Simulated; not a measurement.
CmP: the change of energy above given cell and largest site moment with volume ratio

All results are calculated. Plane-wave density functional theory, PAW datasets, Gaussian smearing 0.05 eV: equation of state, the given cell scaled in volume with shape and atoms relaxed at each volume.

The cell before it is scaled or strained (space group F-43m, No. 216):
```
CmP
1.0
      0.0000     3.1463     3.1463
      3.1463     0.0000     3.1463
      3.1463     3.1463     0.0000
Cm P
1 1
Direct
  0.00000 0.00000 0.00000
  0.25000 0.25000 0.25000
```

Settings of every row: paw set soft_2; functional PBEsol; spin treatment collinear; moment partition spheres; spin axis none; wave cutoff 420 eV; k mesh 8x8x8; symmetry use detected.

Atom hubbard u: 0 on all atoms.

Limits: a known weakness of the program can leave such a cell on a higher state; not tested for a lower state; open shells may stand above their lowest state; the cell comes from a prototype or a list of computed structures and needn't be the stable phase.

```
row  volume ratio  V (Å³/atom)  energy above given cell (meV per atom)  largest site moment (μB)  pressure (GPa)
  1          0.96       29.901                                    8.41                     6.547           2.285
  2          0.98       30.524                                    1.94                     6.565           1.064
  3             1       31.147                                       0                     6.582          -0.052
  4          1.02        31.77                                    2.23                     6.598           -1.07
  5          1.04       32.393                                       ?                         ?               ?
```

Question: what energy above given cell and largest site moment should row 5 give?

Worked fit of energy above given cell. Take u = (V_r/V)^(2/3) − 1 with V_r = 30.835 Å³ an atom, which is twice the finite (Eulerian) strain; such expansions in the strain, on which the Birch-Murnaghan equation of state is built, carry the rest volume and the bulk modulus. The shown rows have u = 0.02072, 0.00678, -0.00669, -0.01972. Least squares give energy above given cell = 0.429 + 141.23 × u + 11781.5 × u² meV per atom; a straight line predicts inner rows, each left out in turn, worse (root mean square 3.1 against 0.026 meV per atom). The rows lie off it by 0.00, 0.01, -0.01, 0.00. The withheld row has u = -0.03233, so the fit gives 0.429 + 141.23 × (-0.03233) + 11781.5 × (-0.03233)² = 8.18 meV per atom.

The calculation gave 8.22 meV per atom. The fit lies 0.04 meV per atom (0.48 % of the column's range) below it; its largest miss of a shown row is 0.01 meV per atom. This row lies beyond the range of the fit.

Worked fit of largest site moment. Take t = volume ratio − 0.99. The shown rows have t = -0.03, -0.01, 0.01, 0.03. Their means are 0 and 6.573 μB; the sums about the means are S_tt = 0.002 and S_ty = 0.0017, whose ratio is the slope. Least squares give largest site moment = 6.573 + 0.85 × t μB. The rows lie off it by -0.001, 0.000, 0.000, -0.001. The withheld row has t = 0.05, so the fit gives 6.573 + 0.85 × (0.05) = 6.616 μB.

The calculation gave 6.614 μB. The fit lies 0.002 μB (3 % of the column's range) above it; its largest miss of a shown row is 0.001 μB. This row lies beyond the range of the fit.

The other values of row 5: pressure -2 GPa.

Run times: 5 of the runs behind this (inputs of 2 atoms) needed 4.8 to 11 s of wall time each (median 5.5 s), on 4 threads (processor not recorded). The program was a development build.
